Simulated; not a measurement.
# TiSe2 (CdI2 type): from the first guess to the electronic structure, part 2 of 4

What volume does TiSe2 (CdI2 type) take, and is it a metal or an insulator at this level? The pressure is brought towards zero step by step, and the electronic structure follows.

DFT r²SCAN, scalar-relativistic, plane waves, PAW (the target; the first runs use scalar-relativistic PBE). Earlier steps stand in the parts before.

## 4. Stepping to 23.417 Å³/atom, shape and atoms relaxed

input.yaml reads:

```yaml
crystal:
  lattice:
    - [3.5579151062, 0.0, 0.0]
    - [-1.7789575531, 3.0812448665, 0.0]
    - [0.0, 0.0, 6.4080848297]
  atoms:
    - { symbol: Ti, position: [0.0, 0.0, 0.0] }
    - { symbol: Se, position: [0.3333333333, 0.6666666667, 0.2366950009] }
    - { symbol: Se, position: [0.6666666667, 0.3333333333, 0.7633049991] }
basis:
  ecutwfc: 500
  ecutrho_ratio: 4
kpoints:
  mp_grid: { grid: [12, 12, 6] }
hamiltonian:
  xc: r2scan
scf:
  occupations: { method: gaussian, width: 0.05 }
output:
  forces: true
  stress: true
  eigenvalues: true
relax:
  f_tol: 0.01
  max_steps: 40
  cell: { stress_tol: 0.1, fix: [volume] }
```

On the command line:

```sh
dft run input.yaml --threads 4 --pin off --max-ram 7168MiB --backend cpu --events-out ev --progress --plain --runs-dir out
```

The program printed, cut to the lines that bear on the results:

```text
Warning: RAYON_NUM_THREADS=4 ignored (pool sized by the plan → 4); use --threads N
[...]
Pseudopotentials: kind: paw
Pseudopotential: Ti, paw, valence charge 12, recommended cutoff 500 eV (meta_gga), Ti.paw
Pseudopotential: Se, paw, valence charge 16, recommended cutoff 500 eV (meta_gga), Se.paw
Functional definition: r2SCAN
[...]
Crystal: 3 atoms, lattice volume = 70.251 Å³
[...]
  cell:  # Å, volume = 70.2506 Å³
    - [3.5629441283482737, 0.0, 0.0]
    - [-1.7814720641741368, 3.085600127414209, -9.587942571101451e-33]
    - [0.0, -1.9940106028614218e-32, 6.390007837278032]
  atoms:
    - { symbol: Ti, position: [-1.4434895245432734e-34, 0.0, 0.0] }
    - { symbol: Se, position: [0.33333333333333326, 0.6666666666666665, 0.2376611058816369] }
    - { symbol: Se, position: [0.6666666666666665, 0.33333333333333326, 0.762338894118363] }
```

It took 15 s on 4 threads of AMD EPYC 7R43 (Zen 3), shared host; peak memory 0.74 GiB.

The steps of the relaxation:

```csv
step,energy from step 1 (meV/atom),largest force component (eV/Å),pressure (GPa),volume (Å³/atom)
1,0.0,0.047,0.09,23.417
2,-0.1,0.039,-0.35,23.417
3,-0.1,0.000,-0.22,23.417
4,-0.1,0.000,-0.22,23.417
```

Step 1 is the start. Step 4 repeats the geometry before it on a plane-wave basis chosen anew for the final cell, which leaves the energy as it was. The run keeps the 12 symmetry operations that it found, so it can't reach a distortion that breaks them.

In short: volume 23.417 Å³/atom, pressure -0.22 GPa, metallic.

## 5. Next volume: 21.865 Å³/atom, shape and atoms relaxed

input.yaml reads:

```yaml
crystal:
  lattice:
    - [3.4824237864, 0.0, 0.0]
    - [-1.7412118932, 3.0158674658, 0.0]
    - [0.0, 0.0, 6.2455975975]
  atoms:
    - { symbol: Ti, position: [0.0, 0.0, 0.0] }
    - { symbol: Se, position: [0.3333333333, 0.6666666667, 0.2376611059] }
    - { symbol: Se, position: [0.6666666667, 0.3333333333, 0.7623388941] }
basis:
  ecutwfc: 500
  ecutrho_ratio: 4
kpoints:
  mp_grid: { grid: [12, 12, 6] }
hamiltonian:
  xc: r2scan
scf:
  occupations: { method: gaussian, width: 0.05 }
output:
  forces: true
  stress: true
  eigenvalues: true
relax:
  f_tol: 0.04
  max_steps: 40
  cell: { stress_tol: 0.4, fix: [volume] }
```

On the command line:

```sh
dft run input.yaml --threads 4 --pin off --max-ram 7168MiB --backend cpu --events-out ev --progress --plain --runs-dir out
```

The program printed:

```text
Warning: RAYON_NUM_THREADS=4 ignored (pool sized by the plan → 4); use --threads N
Engine: dft, x86_64-unknown-linux-gnu
Pseudopotentials: kind: paw
Pseudopotential: Ti, paw, valence charge 12, recommended cutoff 500 eV (meta_gga), Ti.paw
Pseudopotential: Se, paw, valence charge 16, recommended cutoff 500 eV (meta_gga), Se.paw
Functional definition: r2SCAN
  parameter k0 = 0.174
  parameter k1 = 0.065
  parameter a1 = 4.9479
  exchange = r2scan_x(k0 = k0, k1 = k1, a1 = a1)
  correlation = r2scan_c
Crystal: 3 atoms, lattice volume = 65.595 Å³
Basis set: ecut = 500 eV, 1643 PW (Γ), exchange–correlation on 108×108×192 points (64 copies of the dense FFT grid, shifted against one another)
Bands: 27, of which v1, the nominal top of the filled ones, is band 22 counted from 1 (21 counted from 0)
Symmetry: 12 space group operations
Space group: P-3m1 (ITA 164), of the structure as read, at distance tolerance 4.0e-5 Å
k-points: 100 of 864
Non-local potential: Ti, projectors of the file, l = 0: 3, l = 1: 2, l = 2: 3, l = 3: 1
Non-local potential: Se, projectors of the file, l = 0: 2, l = 1: 2, l = 2: 3, l = 3: 1
PAW form: soft (Blöchl's): semilocal exchange-correlation on the pseudo side does not see the compensation charge
PAW frozen core: Ti, regenerated for the run's functional (the file was generated under x = pbe(κ = 0.804, μ = 0.2195149727645171), c = pbe(β = 0.06672455060314922))
PAW frozen core: Se, regenerated for the run's functional (the file was generated under x = pbe(κ = 0.804, μ = 0.2195149727645171), c = pbe(β = 0.06672455060314922))
PAW one-centre angular grid: Ti, 590 points (default); XC on 160 Gauss nodes
PAW one-centre angular grid: Se, 590 points (default); XC on 160 Gauss nodes
Initial density: superposition of atomic densities (neutral atoms: chi_scale 0, normalization atom), corrected by the library's trained network
Initial wavefunctions: pseudopotential atomic-orbital guess
Functional: x = r2scan, c = r2scan; τ floored in thin density (d = 2e-4 eV/Å³)
SCF iter   1: F=—  HF=-13464.494062 eV  |F-HF|=—  |Δ(HF+E_count)|=         —  Δρ=2.47e-2  dr2=7.97e-1  dr2_τ=3.59e-2  ethr=1.77e-3  ⟨swp⟩=5.7  Hψ=10112  notcnv=0
preconditioner: auto → LDOS  [metal: Δε(μ)=0.022 eV  Ē_g=8.161 eV  σ=0.050 eV  W_gap=0.25  n_scr=22 (ndim 8)  ℏωp=18.3 eV  f_vac=0.084  D(μ)=0.59/eV (n_scr^D=2)  β→1.0]
SCF iter   2: F=—  HF=-13464.835515 eV  |F-HF|=—  |Δ(HF+E_count)|=   3.41e-1  Δρ=5.31e-2  dr2=3.73e0  dr2_τ=1.38e-1  ethr=1.77e-3  ⟨swp⟩=2.9  Hψ=5206  notcnv=0  defer=87  recentre
SCF iter   3: F=—  HF=-13464.461396 eV  |F-HF|=—  |Δ(HF+E_count)|=   3.74e-1  Δρ=6.73e-3  dr2=6.15e-2  dr2_τ=5.08e-4  ethr=1.77e-3  ⟨swp⟩=2.4  Hψ=3675  notcnv=0  defer=87
SCF iter   4: F=—  HF=-13464.454119 eV  |F-HF|=—  |Δ(HF+E_count)|=   7.28e-3  Δρ=7.48e-4  dr2=1.30e-3  dr2_τ=1.27e-5  ethr=1.40e-4  ⟨swp⟩=2.0  Hψ=3795  notcnv=0  defer=88
SCF iter   5: F=—  HF=-13464.454010 eV  |F-HF|=—  |Δ(HF+E_count)|=   1.09e-4  Δρ=8.64e-4  dr2=8.70e-4  dr2_τ=1.78e-5  ethr=2.96e-6  ⟨swp⟩=2.0  Hψ=3254  notcnv=0  defer=88
SCF iter   6: F=—  HF=-13464.453899 eV  |F-HF|=—  |Δ(HF+E_count)|=   1.10e-4  Δρ=5.65e-5  dr2=3.40e-6  dr2_τ=6.85e-8  ethr=1.98e-6  ⟨swp⟩=1.9  Hψ=2896  notcnv=0  defer=88
SCF iter   7: F=—  HF=-13464.453900 eV  |F-HF|=—  |Δ(HF+E_count)|=   3.66e-7  Δρ=2.24e-5  dr2=5.73e-7  dr2_τ=1.69e-8  ethr=7.72e-9  ⟨swp⟩=2.2  Hψ=3746  notcnv=0  defer=88
SCF iter   8: F=-13464.453900 eV  HF=-13464.453900 eV  |F-HF|=2.76e-9  |Δ(HF+E_count)|=   1.91e-8  Δρ=4.05e-6  dr2=5.94e-9  dr2_τ=7.58e-10  ethr=2.27e-10  ⟨swp⟩=8.3  Hψ=10513  notcnv=0
SCF 1 converged in 8 iterations: F = -13464.453900 eV  dr2 = 5.94e-9
relax step   1: F+E_penalty+E_count = -13464.45389978 eV  Δ(F+E_penalty+E_count) = +0.000e0 eV  max|allowed force component| = 7.966e-1 eV/Å  Δτ_max = 0.0000 Å  P = +6.086 GPa  Ω = 65.595 Å³  fix = [volume]  reactions: volume +6.086 GPa  (8 SCF iters, dr2 threshold 1.00e-7 eV, accepted)
Basis set: ecut = 500 eV, 1631 PW (Γ), exchange–correlation on 108×108×192 points (64 copies of the dense FFT grid, shifted against one another)
Initial density: handed on by an earlier stage of this run
Initial wavefunctions: those handed on with the density
iter 1 solved again at ethr=1.02e-4 eV; its pass at ethr=3.10e-3 eV (dr2=4.49e-2 eV) is discarded
SCF iter   1: F=—  HF=-13464.523091 eV  |F-HF|=—  |Δ(HF+E_count)|=         —  Δρ=8.75e-3  dr2=4.48e-2  dr2_τ=7.46e-2  ethr=1.02e-4  ⟨swp⟩=1.0  Hψ=13256  notcnv=0
preconditioner: auto → LDOS  [metal: Δε(μ)=0.027 eV  Ē_g=7.504 eV  σ=0.050 eV  W_gap=0.29  n_scr=22 (ndim 8)  ℏωp=18.3 eV  f_vac=0.032  D(μ)=0.51/eV (n_scr^D=2)  β→1.0]
SCF iter   2: F=—  HF=-13464.522130 eV  |F-HF|=—  |Δ(HF+E_count)|=   9.61e-4  Δρ=1.22e-2  dr2=1.62e-1  dr2_τ=5.75e-3  ethr=1.02e-4  ⟨swp⟩=2.2  Hψ=5342  notcnv=0  recentre
SCF iter   3: F=—  HF=-13464.502460 eV  |F-HF|=—  |Δ(HF+E_count)|=   1.97e-2  Δρ=3.75e-3  dr2=1.29e-2  dr2_τ=2.75e-4  ethr=1.02e-4  ⟨swp⟩=2.0  Hψ=4280  notcnv=0
SCF iter   4: F=—  HF=-13464.502029 eV  |F-HF|=—  |Δ(HF+E_count)|=   4.31e-4  Δρ=5.36e-4  dr2=1.44e-4  dr2_τ=4.54e-6  ethr=2.94e-5  ⟨swp⟩=2.0  Hψ=3233  notcnv=0  defer=1
SCF iter   5: F=—  HF=-13464.502122 eV  |F-HF|=—  |Δ(HF+E_count)|=   9.24e-5  Δρ=1.67e-4  dr2=3.19e-5  dr2_τ=7.17e-7  ethr=3.28e-7  ⟨swp⟩=2.9  Hψ=4898  notcnv=0  defer=1
SCF iter   6: F=—  HF=-13464.502123 eV  |F-HF|=—  |Δ(HF+E_count)|=   1.11e-6  Δρ=3.67e-5  dr2=7.29e-7  dr2_τ=4.25e-8  ethr=7.24e-8  ⟨swp⟩=2.0  Hψ=3302  notcnv=0  defer=1
SCF iter   7: F=-13464.502123 eV  HF=-13464.502123 eV  |F-HF|=8.81e-9  |Δ(HF+E_count)|=   2.37e-7  Δρ=6.70e-6  dr2=1.51e-8  dr2_τ=9.26e-10  ethr=6.82e-10  ⟨swp⟩=5.0  Hψ=11439  notcnv=0
SCF 2 converged in 7 iterations: F = -13464.502123 eV  dr2 = 1.51e-8
relax step   2: F+E_penalty+E_count = -13464.50212299 eV  Δ(F+E_penalty+E_count) = -4.822e-2 eV  max|allowed force component| = 4.512e-1 eV/Å  Δτ_max = 0.1171 Å  P = -0.209 GPa  Ω = 65.595 Å³  energy of the carried Pulay correction = +4.005e-18 eV  fix = [volume]  reactions: volume -0.209 GPa  (7 SCF iters, dr2 threshold 3.00e-7 eV, accepted)
Basis set: ecut = 500 eV, 1679 PW (Γ), exchange–correlation on 108×108×192 points (64 copies of the dense FFT grid, shifted against one another)
iter 1 solved again at ethr=8.48e-6 eV; its pass at ethr=3.10e-3 eV (dr2=3.73e-3 eV) is discarded
SCF iter   1: F=—  HF=-13464.516675 eV  |F-HF|=—  |Δ(HF+E_count)|=         —  Δρ=2.03e-3  dr2=3.27e-3  dr2_τ=4.98e-3  ethr=8.48e-6  ⟨swp⟩=2.0  Hψ=12916  notcnv=0
preconditioner: auto → LDOS  [metal: Δε(μ)=0.008 eV  Ē_g=7.520 eV  σ=0.050 eV  W_gap=0.09  n_scr=22 (ndim 8)  ℏωp=18.3 eV  f_vac=0.044  D(μ)=0.59/eV (n_scr^D=2)  β→1.0]
SCF iter   2: F=—  HF=-13464.520579 eV  |F-HF|=—  |Δ(HF+E_count)|=   3.90e-3  Δρ=1.89e-3  dr2=8.91e-3  dr2_τ=1.17e-4  ethr=7.44e-6  ⟨swp⟩=2.0  Hψ=5300  notcnv=0  recentre
SCF iter   3: F=—  HF=-13464.519076 eV  |F-HF|=—  |Δ(HF+E_count)|=   1.50e-3  Δρ=8.68e-4  dr2=7.94e-4  dr2_τ=2.02e-5  ethr=7.44e-6  ⟨swp⟩=3.0  Hψ=5329  notcnv=0
SCF iter   4: F=—  HF=-13464.519071 eV  |F-HF|=—  |Δ(HF+E_count)|=   5.06e-6  Δρ=2.68e-4  dr2=5.17e-5  dr2_τ=4.65e-6  ethr=1.80e-6  ⟨swp⟩=2.0  Hψ=3098  notcnv=0
SCF iter   5: F=—  HF=-13464.519073 eV  |F-HF|=—  |Δ(HF+E_count)|=   1.95e-6  Δρ=4.36e-5  dr2=6.62e-7  dr2_τ=4.89e-8  ethr=1.17e-7  ⟨swp⟩=2.0  Hψ=3293  notcnv=0
SCF iter   6: F=-13464.519074 eV  HF=-13464.519074 eV  |F-HF|=1.62e-7  |Δ(HF+E_count)|=   5.17e-7  Δρ=1.18e-5  dr2=1.44e-7  dr2_τ=3.26e-9  ethr=6.82e-10  ⟨swp⟩=5.6  Hψ=11609  notcnv=0
SCF 3 converged in 6 iterations: F = -13464.519074 eV  dr2 = 1.44e-7
relax step   3: F+E_penalty+E_count = -13464.51907358 eV  Δ(F+E_penalty+E_count) = -1.695e-2 eV  max|allowed force component| = 1.162e-2 eV/Å  Δτ_max = 0.0300 Å  P = +1.229 GPa  Ω = 65.595 Å³  energy of the carried Pulay correction = +3.204e-17 eV  fix = [volume]  reactions: volume +1.229 GPa  (6 SCF iters, dr2 threshold 3.00e-7 eV, accepted)
Basis set: ecut = 500 eV, 1679 PW (Γ), exchange–correlation on 108×108×180 points (64 copies of the dense FFT grid, shifted against one another)
Initial wavefunctions: pseudopotential atomic-orbital guess (no wavefunctions were taken with the density)
iter 1 solved again at ethr=1.13e-7 eV; its pass at ethr=3.10e-3 eV (dr2=4.96e-5 eV) is discarded
SCF iter   1: F=—  HF=-13464.519118 eV  |F-HF|=—  |Δ(HF+E_count)|=         —  Δρ=1.04e-4  dr2=4.39e-7  dr2_τ=2.02e-6  ethr=1.13e-7  ⟨swp⟩=3.2  Hψ=16280  notcnv=0
preconditioner: auto → LDOS  [metal: Δε(μ)=0.009 eV  Ē_g=7.515 eV  σ=0.050 eV  W_gap=0.10  n_scr=22 (ndim 8)  ℏωp=18.3 eV  f_vac=0.043  D(μ)=0.60/eV (n_scr^D=2)  β→1.0]
SCF iter   2: F=—  HF=-13464.519163 eV  |F-HF|=—  |Δ(HF+E_count)|=   4.55e-5  Δρ=2.12e-5  dr2=6.90e-7  dr2_τ=2.19e-8  ethr=9.98e-10  ⟨swp⟩=2.0  Hψ=4905  notcnv=0
SCF iter   3: F=—  HF=-13464.519163 eV  |F-HF|=—  |Δ(HF+E_count)|=   6.37e-8  Δρ=1.91e-5  dr2=5.41e-7  dr2_τ=1.73e-8  ethr=9.98e-10  ⟨swp⟩=2.0  Hψ=4795  notcnv=0
SCF iter   4: F=—  HF=-13464.519163 eV  |F-HF|=—  |Δ(HF+E_count)|=   6.03e-8  Δρ=6.74e-6  dr2=6.99e-8  dr2_τ=6.72e-10  ethr=9.98e-10  ⟨swp⟩=1.0  Hψ=2704  notcnv=0
SCF iter   5: F=—  HF=-13464.519163 eV  |F-HF|=—  |Δ(HF+E_count)|=  4.06e-10  Δρ=1.53e-6  dr2=3.82e-9  dr2_τ=3.42e-11  ethr=1.59e-10  ⟨swp⟩=1.1  Hψ=2752  notcnv=0
SCF iter   6: F=-13464.519163 eV  HF=-13464.519163 eV  |F-HF|=1.46e-11  |Δ(HF+E_count)|=  1.42e-10  Δρ=2.20e-7  dr2=3.67e-11  dr2_τ=1.29e-12  ethr=4.36e-12  ⟨swp⟩=4.0  Hψ=8112  notcnv=0
SCF 4 converged in 6 iterations: F = -13464.519163 eV  dr2 = 3.67e-11
relax step   4: F+E_penalty+E_count = -13464.51916329 eV  Δ(F+E_penalty+E_count) = -8.970e-5 eV  max|allowed force component| = 1.179e-2 eV/Å  Δτ_max = 0.0000 Å  P = +1.229 GPa  Ω = 65.595 Å³  fix = [volume]  reactions: volume +1.229 GPa  stress off target by 2.67e-1 GPa on what of the cell is left free  SCF on the basis re-selected at this cell (its energy is not comparable with the rows above)  (6 SCF iters)
basis re-selected at this cell: Δ(F+E_penalty+E_count) = -8.970e-5 eV, ΔP = +0.001 GPa vs the last step (what re-selecting the basis moved, of the pressure what is left beyond the Pulay correction that the steps carried, after the strain that the cell walked since its last selection, with what the two solves' SCF thresholds leave and, on support functions, any second-order correction that the steps lacked; it is no measure of the basis error at this ecutwfc). The dense FFT grid was sized anew with the basis: this SCF ran on 27×27×45 points, the steps before it on 27×27×48, so part of this shift can come from that change (see relax.cell in the input reference). This SCF's stress stands 2.67e-1 GPa from its target on what of the cell is left free (relax.cell.stress_tol is 4.00e-1 GPa) and its largest allowed force component is 1.18e-2 eV/Å (relax.f_tol is 4.00e-2 eV/Å): within both
SCF converged after 6 iterations
Free energy (F): -13464.519163 eV
Harris-Foulkes:  -13464.519163 eV  (|F-HF|=1.46e-11)
Internal energy: -13464.518415 eV  (E = F + TS)
E sigma→0 (E₀):  -13464.518789 eV
Entropy (-TS):   -0.000748 eV (-0.249 meV/atom)
Fermi energy:    9.454083 eV
--- Per-component energies (eV) ---
  E_band       = -968.797794
  E_kinetic    = 510.502784
  E_local      = -5849.962074  (includes V_loc(G=0)·N_el)
  E_nonlocal   = -1185.433109
  E_hartree    = 2823.272820
  E_xc         = -291.170163
  E_vxc        = -346.219195  (∫ρ·V_xc dr)
  E_paw        = -4905.183849  (= ΣΔE_a)
  E_vpaw       = 236.388774  (= ΣTr[D̂ρ^β])
  E_aug_tail   = -0.000329  (compensation charges beyond the density's cutoff)
  E_vtau       = 19.379683  (kinetic-family band-sum trace: ∫τ·v_τ [+ j·A + Jᵃ·Aᵃ] dr)
  E_ewald      = -4562.761497
  E_core_change = -3.782998  (= ΣΔE_core)
  E_smearing   = -0.000748  (= −TS)
  E_closure    = -0.000000  (closes the sum)
  Σ components = -13464.519163   (vs F -13464.519163, Δ=0.00e0)
--- Forces (eV/Å), atoms counted from 1 ---
  atom   1  Ti     0.00000000     0.00000000     0.00000000
  atom   2  Se    -0.00000000    -0.00000000    -0.01178505
  atom   3  Se    -0.00000000     0.00000000     0.01178505
  max |Σ_I F_I| component: 4.63e-18 eV/Å
--- Stress (GPa, compression-positive) ---
        1.095716       0.000000      -0.000000
        0.000000       1.095716      -0.000000
       -0.000000      -0.000000       1.496827
  P = ⅓ Tr σ = 1.2294 GPa (12.294 kbar)
--- Band table (eV; the first three rows and the last of 100) ---
  k-point 0: bands = ["-50.7823", "-38.7103", "-38.7103", "-38.7099", "-38.7099", "-38.6986", "-38.6986", "-38.6979", "-38.6979", "-38.6916", "-38.6910", "-25.9436", "-25.9270", "-25.9270", "-5.1646", "-3.6796", "3.8804", "6.7885", "6.7885", "9.4312", "9.7344", "9.7344", "9.8991", "9.8991", "10.2150", "12.8282", "12.8282"]
  k-point 1: bands = ["-50.7823", "-38.7103", "-38.7103", "-38.7098", "-38.7098", "-38.6986", "-38.6986", "-38.6979", "-38.6979", "-38.6915", "-38.6911", "-25.9436", "-25.9270", "-25.9270", "-5.1010", "-3.7882", "4.1423", "6.8004", "6.8004", "8.7244", "9.6823", "9.6823", "9.8975", "9.8975", "10.5100", "12.9019", "12.9019"]
  k-point 2: bands = ["-50.7823", "-38.7104", "-38.7104", "-38.7097", "-38.7097", "-38.6985", "-38.6985", "-38.6980", "-38.6980", "-38.6914", "-38.6912", "-25.9437", "-25.9270", "-25.9270", "-4.9352", "-4.0403", "4.8320", "6.8249", "6.8249", "7.5611", "9.5844", "9.5844", "9.8916", "9.8916", "10.7244", "13.0480", "13.0480"]
  k-point 99: bands = ["-50.7743", "-38.7096", "-38.7090", "-38.7090", "-38.7082", "-38.6987", "-38.6987", "-38.6983", "-38.6981", "-38.6901", "-38.6901", "-25.9891", "-25.9891", "-25.9196", "-3.3475", "-3.3475", "4.9303", "4.9303", "5.3601", "6.1418", "7.1030", "7.1030", "10.6090", "10.7923", "10.7923", "12.8110", "12.8110"]
--- Relaxed structure (3 steps of the walk, 3 accepted, 1 SCFs on fresh bases) ---
  F+E_penalty+E_count = -13464.51916329 eV   max|allowed force component| = 1.179e-2 eV/Å   (the final SCF, on the basis selected at the relaxed cell)
  cell:  # Å, volume = 65.5946 Å³
    - [3.543039468663335, 0.0, 2.2173702621387058e-34]
    - [-1.7715197343316675, 3.068362186473368, -1.1086851310693529e-34]
    - [3.976771131643005e-34, 0.0, 6.033721491319096]
  atoms:
    - { symbol: Ti, position: [1.4191088863879002e-35, 2.8382177727758003e-35, 2.222011199275708e-18] }
    - { symbol: Se, position: [0.3333333333333332, 0.6666666666666664, 0.2516088244991814] }
    - { symbol: Se, position: [0.6666666666666666, 0.3333333333333332, 0.7483911755008185] }
```

Run time: 16 s. Hardware: 4 threads of AMD EPYC 7R43 (Zen 3), shared host; peak memory 0.71 GiB.

The steps of the relaxation:

```csv
step,energy from step 1 (meV/atom),largest force component (eV/Å),pressure (GPa),volume (Å³/atom)
1,0.0,0.797,6.09,21.865
2,-16.1,0.451,-0.21,21.865
3,-21.7,0.012,1.23,21.865
4,-21.8,0.012,1.23,21.865
```

Step 1 is the start. Step 4 repeats the geometry before it on a plane-wave basis chosen anew for the final cell, which leaves the energy as it was. The run keeps the 12 symmetry operations that it found, so it can't reach a distortion that breaks them.

In short: volume 21.865 Å³/atom, pressure 1.23 GPa, no gap.

(Part 2 of 4 ends here.)
